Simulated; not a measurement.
## Charge transition levels of Mg started on a Ga site in zincblende GaN

Supercell of 64 atoms (a = 8.996 Å, b = 8.996 Å, c = 8.996 Å, α = 90.00°, β = 90.00°, γ = 90.00°), the single k point (¼, ¼, ¼) without its symmetry partners, the program with PAW and plane waves, without spin–orbit coupling. Each charge state was relaxed with PBEsol; other functionals are single points on PBEsol atoms; where several starts ran, each row takes the lowest. The valence top and gap of the host come from its small cell on a dense mesh, with the band extrema sought between the mesh points, lined up by the mean potential. Energies hold the monopole and alignment terms (assumed dielectric constant 9.7) and put the Fermi level at the host's valence top.

Measured values that the calculation tries to reproduce:

- GaN: 106 meV at 270 K; Mg acceptor ionisation energy above VBM, from exciton and free-electron-to-acceptor PL lines; heavily Mg-doped film; derived from PL line positions using an assumed 25 meV exciton binding energy and a kT/2 correction (Study of the heavily p-type doping of cubic GaN with Mg, 2020)
- GaN: 165 meV; Mg acceptor ionisation energy, earlier experiment (ref 17); literature value quoted in the introduction; sample doping and method not given (Study of the heavily p-type doping of cubic GaN with Mg, 2020)
- GaN: 230 meV; Mg acceptor ionisation energy, earlier experiment (ref 18); literature value quoted in the introduction; sample doping and method not given (Study of the heavily p-type doping of cubic GaN with Mg, 2020)

PBEsol (host gap 1.70 eV):

```csv
charge,energy less that of q = +1 (eV),moment (μB),nearest atoms to the placed atom or the middle of the vacant sites (Å)
+1*,0.000,2.0,"N 2.02, N 2.05, N 2.05, N 2.05"
0*,-0.249,1.0,"N 2.03, N 2.04, N 2.04, N 2.04"
−1,-0.131,0 (no spin),"N 2.03, N 2.03, N 2.03, N 2.03"
−2*,3.299,0.7,"N 2.03, N 2.03, N 2.03, N 2.03"
```

**Question.** Where do the PBEsol transition levels lie? A level (q/q′) is [E(q′) − E(q)]/(q − q′).

**Answer.** Among the charges computed, from the valence top: (+1/0) at -0.25 eV (with a starred state), below the gap; (0/−1) at 0.12 eV (with a starred state); (−1/−2) at 3.43 eV (with a starred state), above the gap.

r²SCAN (host gap 2.17 eV):

```
charge  energy less that of q = +1 (eV)  moment (μB)  nearest atoms to the placed atom or the middle of the vacant sites (Å)
   +1*                            0.000          2.0                                          N 2.02, N 2.05, N 2.05, N 2.05
    0*                           -0.228          1.0                                          N 2.03, N 2.04, N 2.04, N 2.04
    −1                           -0.106  0 (no spin)                                          N 2.03, N 2.03, N 2.03, N 2.03
   −2*                            3.790          0.9                                          N 2.03, N 2.03, N 2.03, N 2.03
```

**Question.** Where do the r²SCAN transition levels lie? A level (q/q′) is [E(q′) − E(q)]/(q − q′).

**Answer.** Among the charges computed, from the valence top: (+1/0) at -0.23 eV (with a starred state), below the gap; (0/−1) at 0.12 eV (with a starred state); (−1/−2) at 3.90 eV (with a starred state), above the gap.

* the charge sits partly or wholly in a band of the host, so this cell can't place a level with this state, and a match or miss with it says little.

A level within a few tenths of an eV of an edge may be shallow, or near the edge only because that functional's gap is too small. A cell of this size at one k point can't place a shallow carrier.

Semilocal functionals tend to spread a hole or an electron that a hybrid traps.

By PBEsol the host's top filled band at this k point lies 0.16 eV below the valence top and its lowest empty band 1.15 eV above the conduction edge. By r²SCAN the host's top filled band at this k point lies 0.17 eV below the valence top and its lowest empty band 1.15 eV above the conduction edge. A charge in those bands shifts the levels by as much, and the point-charge term doesn't apply to it.

A level outside the gap means that one of its two charge states isn't stable for a Fermi level in the gap, in this cell.

Against the measurements:

| level of theory | level | counted | calculated (eV) | measured (eV) | miss (eV) | wall time of one state, shared host |
| --- | --- | --- | --- | --- | --- | --- |
| PBEsol | (0/−1) | above the valence top | 0.12 (with a marked state) | 0.11 | 0.01 | 8 s on NVIDIA H100 (relaxation) |
| PBEsol | (0/−1) | above the valence top | 0.12 (with a marked state) | 0.17 | -0.05 | 8 s on NVIDIA H100 (relaxation) |
| PBEsol | (0/−1) | above the valence top | 0.12 (with a marked state) | 0.23 | -0.11 | 8 s on NVIDIA H100 (relaxation) |
| r²SCAN | (0/−1) | above the valence top | 0.12 (with a marked state) | 0.11 | 0.01 | 14 s on NVIDIA H100 |
| r²SCAN | (0/−1) | above the valence top | 0.12 (with a marked state) | 0.17 | -0.05 | 14 s on NVIDIA H100 |
| r²SCAN | (0/−1) | above the valence top | 0.12 (with a marked state) | 0.23 | -0.11 | 14 s on NVIDIA H100 |

Temperature, zero-point motion and, unless named, spin–orbit coupling are missing from the calculation, and the cell is finite; a miss isn't the functional's alone. A depth counted from an edge carries the error of the functional's gap, so a match can rest on a cancellation.

Mg has one valence electron fewer than the Ga it replaces, so it acts as an acceptor whose hole is drawn from the N 2p states at the valence top. The Mg–N distances, 2.03 Å in the −1 state, exceed the usual Ga–N bond, as expected for the larger and less highly charged Mg ion. They hardly change when a hole is added, which suggests a spread-out carrier rather than one trapped on a single N neighbour.

The two functionals place (0/−1) at the same energy despite their different gaps, probably because the hole and its reference are both valence-band states. The nominal (−1/−2) level instead rises along with the gap, as an added conduction-band electron would, and gives no sign of a second acceptor level. The closeness of (0/−1) to the measured ionisation energies therefore doesn't establish a hole binding energy: its position above the valence top may come largely from the electrostatic correction to the −1 state.
